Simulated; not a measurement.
# TaC: the cost of one run

All numbers below are computed with an electronic-structure code (DFT, PBE, no spin polarisation, plane waves, PAW).

## Step 1: The structure

Symmetry: Fm-3m, No. 225, cubic system. Conventional cell: a = 4.406 Å, b = 4.406 Å, c = 4.406 Å, α = 90.00°, β = 90.00°, γ = 90.00°. Around C (site symmetry m-3m) lie 6 Ta at 2.20 Å. Ta (site symmetry m-3m) is surrounded by 6 C at 2.20 Å.

Coordinates:

```
C Ta
1.0
     0.00000    2.20297    2.20297
     2.20297    0.00000    2.20297
     2.20297    2.20297    0.00000
C Ta
1 1
Direct
  0.00000 0.00000 0.00000
  0.50000 0.50000 0.50000
```

It is a restart: the density comes from an earlier run on this cell.

## Step 2: The calculation

input.yaml

```yaml
crystal:
  lattice:
    - [0.0, 2.202968, 2.202968]
    - [2.202968, 0.0, 2.202968]
    - [2.202968, 2.202968, 0.0]
  atoms:
    - { symbol: C, position: [0.0, 0.0, 0.0] }
    - { symbol: Ta, position: [0.5, 0.5, 0.5] }
  symmetry: { tolerance: 0.0003 }
kpoints:
  mp_grid: { grid: [13, 13, 13], shift: [0, 0, 0] }
  band_path:
    path:
      - [0.0, 0.0, 0.0]
      - [0.5, 0.0, 0.5]
      - [0.625, 0.25, 0.625]
      - [0.375, 0.375, 0.75]
      - [0.0, 0.0, 0.0]
      - [0.5, 0.5, 0.5]
      - [0.5, 0.25, 0.75]
      - [0.5, 0.0, 0.5]
    npoints: 8
magnetization:
  spin_polarized: false
scf:
  occupations: { method: fermi_dirac, width: 0.0334 }
  lower_state_search: "off"
  max_iter: 200
hamiltonian:
  pseudopotentials: { kind: paw }
  xc: pbe
basis:
  ecutwfc: 420
  fft_grid_basis: typed
output:
  forces: true
  stress: true
  eigenvalues: true
  bader: true
  populations: true
  elf: true
  write_potential: true
  volumetric_format: npy
  dos:
    e_range: [-12, 8]
    de: 0.05
    projected: { site_lists: { C: [C], Ta: [Ta] } }
checkpoint:
  read: saved_state
```

What time and memory should one allow on 1 thread of an Arm CPU, shared host?

About 19 s, with a peak of 0.3 GiB.
